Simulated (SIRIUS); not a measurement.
## CuO under changes of volume

One of the cells (8.482 Å³/atom); the others are scaled copies at fixed shape and fractional positions:

```
Cu O
1.0
     2.56946    0.00000    0.00000
     0.00000    2.56946    0.00000
     0.00000    0.00000    2.56946
Cu O
1 1
Direct
  0.00000 0.00000 0.00000
  0.50000 0.50000 0.50000
```

Measurements of this composition are mostly on another form, of space group No. 15.

* Program: SIRIUS 7.10.0
* Functional: PBE
* Potentials or basis: PseudoDojo 0.4.1 PBE standard (scalar relativistic)
* Cutoff: 1254 eV
* Density cutoff: 5016 eV
* k mesh: 10 × 10 × 10
* Occupations: fermi-dirac, width 0.05 eV
* Spin: no spin polarisation

```csv
volume (Å³/atom),energy over the lowest point (meV/atom),pressure (GPa)
7.817,132.43,39.3
7.983,95.41,32.4
8.149,?,?
8.482,22.64,15.5
8.648,9.08,11.0
8.815,0.00,6.9
```

Task: What does the run at 8.149 Å³/atom give?

Result: Energy over the lowest point 65.22 meV/atom; pressure 26.2 GPa.

Worked out: A Birch-Murnaghan fit of order 3 (a polynomial in V^(-2/3)) to the other rows has no minimum within the range. It gives 65.25 meV/atom at 8.149 Å³/atom, against the run's 65.22, and -dE/dV = 26.0 GPa, against 26.2.

Energies are extrapolated to zero smearing.

Caveats: an odd number of electrons without spin polarisation forces a metal; a magnetic or distorted state may lie lower; the run has no spin polarisation.

Time and hardware: 6 timed runs behind this (PBE single point; inputs of 2 atoms) needed 27 to 42 s of wall time each (median 28 s), on one thread of Arm Neoverse V2. The hosts were shared with other jobs.
